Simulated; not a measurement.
**LaTe2 (UAs2 type): a single-point run**

The task is a single-point run on LaTe2 (UAs2 type). The structure is shown as the input types it.

Program: an electronic-structure code. Level of theory: DFT PBE, scalar-relativistic, plane waves, PAW. These are calculated values, not measurements.

### 1 The system as given

The structure is tetragonal, space group P4/nmm (No. 129). Conventional cell: a = 4.576 Å, b = 4.576 Å, c = 9.254 Å, α = 90.00°, β = 90.00°, γ = 90.00°. La (site symmetry 4mm) is surrounded by 9 Te at 3.34 to 3.41 Å. Around Te (site symmetry 4mm) lie 5 La at 3.34 to 3.35 Å. Te (site symmetry -4m2) is surrounded by 4 Te at 3.24 Å and 4 La at 3.41 Å.

Structure file:

```xyz
6
Lattice="4.5759 0.0000 0.0000 0.0000 4.5759 0.0000 0.0000 0.0000 9.2545" Properties=species:S:1:pos:R:3 pbc="T T T"
La    2.2879    0.0000    2.5312
La    0.0000    2.2879    6.7233
Te    2.2879    0.0000    5.8685
Te    0.0000    2.2879    3.3860
Te    0.0000    0.0000    0.0000
Te    2.2879    2.2879    0.0000
```

### 2 Running it

The input, input.yaml:

```yaml
crystal:
  lattice:
    - [4.5758788848, 0.0, 0.0]
    - [0.0, 4.5758788848, 0.0]
    - [0.0, 0.0, 9.2544643921]
  atoms:
    - { symbol: La, position: [0.5, 0.0, 0.2735074517] }
    - { symbol: La, position: [0.0, 0.5, 0.7264925483] }
    - { symbol: Te, position: [0.5, 0.0, 0.6341231938] }
    - { symbol: Te, position: [0.0, 0.5, 0.3658768062] }
    - { symbol: Te, position: [0.0, 0.0, 0.0] }
    - { symbol: Te, position: [0.5, 0.5, 0.0] }
basis:
  ecutwfc: 420
  ecutrho_ratio: 4
kpoints:
  mp_grid: { grid: [6, 6, 4] }
hamiltonian:
  xc: pbe
scf:
  occupations: { method: gaussian, width: 0.05 }
  convergence: { dr2_threshold: 1.0e-14 }
  max_iter: 100
output:
  forces: true
  stress: true
```

Command:

```sh
$ dft run input.yaml --threads 4 --pin off --max-ram 8192MiB --backend cpu --events-out ev --progress --plain --runs-dir out
```

What happens when this is run?

This run ends as converged. That alone doesn't make the input a sound one.

The suspect setting: scf.convergence.dr2_threshold is 1.0e-14. What could go wrong: threshold needlessly tight. Once met, so tight a threshold does no harm; it costs cycles.

The test: delete scf.convergence.dr2_threshold (the default then holds).

Time and hardware: of two timed runs behind this (inputs of 6 atoms), the shorter took 3.3 s of wall time and the longer 17 s, on 4 threads of Intel Xeon 6975P-C (Granite Rapids). Of these: PBE single point, 17 s. The hosts were shared, and the program was a development build.
